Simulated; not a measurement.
**Is this LiGaI2 structure stable?**

The cell was found from a structure generator's guess, not taken from experiment.

All numbers below come from DFT PBE, scalar-relativistic, plane waves, PAW. Settings of the last relaxation (4-atom cell): 420 eV, 6×6×6 k points, Gaussian smearing of 0.02 eV, no spin polarisation.

```cif
data_structure
_symmetry_space_group_name_H-M 'R-3m:H'
_symmetry_Int_Tables_number 166
_cell_length_a 4.4491
_cell_length_b 4.4491
_cell_length_c 22.4870
_cell_angle_alpha 90.000
_cell_angle_beta 90.000
_cell_angle_gamma 120.000
_cell_volume 385.49
loop_
_atom_site_label
_atom_site_type_symbol
_atom_site_symmetry_multiplicity
_atom_site_Wyckoff_symbol
_atom_site_fract_x
_atom_site_fract_y
_atom_site_fract_z
_atom_site_occupancy
Li1 Li 3 b 0.66667 0.33333 0.83333 1
Ga1 Ga 3 a 0.00000 0.00000 0.00000 1
I1 I 6 c 0.00000 0.00000 0.75928 1
```

Energies over the elements count from the elements' standard structures at the same level, with no fitted energy shifts.

Task: These tests were run: energy against the elements; random kick, then relaxation without symmetry; phonons on a 2×2×2 q mesh; elastic tensor. What do they show?

Result:

```json
{"test": "energy against the elements", "result": "−0.764 eV/atom"}
{"test": "random kick, then relaxation without symmetry", "result": "returns"}
{"test": "phonons on a 2×2×2 q mesh", "result": "no imaginary mode on the mesh"}
{"test": "elastic tensor", "result": "least eigenvalue 7 GPa"}
```

It fails none of these tests. Other phases of the system weren't compared here, so this isn't yet thermodynamic stability.

Spin–orbit coupling, which can matter for I, is left out. The reference form of I is held partly by dispersion forces, which this level lacks. The kick test ran on a coarse mesh. The run for the phonons used a 6×6×6 k mesh. The run for the elastic tensor used a 6×6×6 k mesh.

Wall time of the runs, where recorded: PBE single point (4 atoms), 5.7 s; PBE cell relaxation (2 runs, 4 atoms), 29 to 33 s each; PBE elastic-constant run (4 atoms), 4.6 min; PBE phonon run, 26 min. They ran on one thread of Intel Xeon 6975P-C (Granite Rapids). Launch command: `dft run input.yaml --threads 1 --pin off --max-ram 2560MiB --backend cpu --events-out ev --progress --plain --runs-dir out`. The times give a sense of scale, and aren't a controlled comparison. The hosts were shared, and the program was a development build.
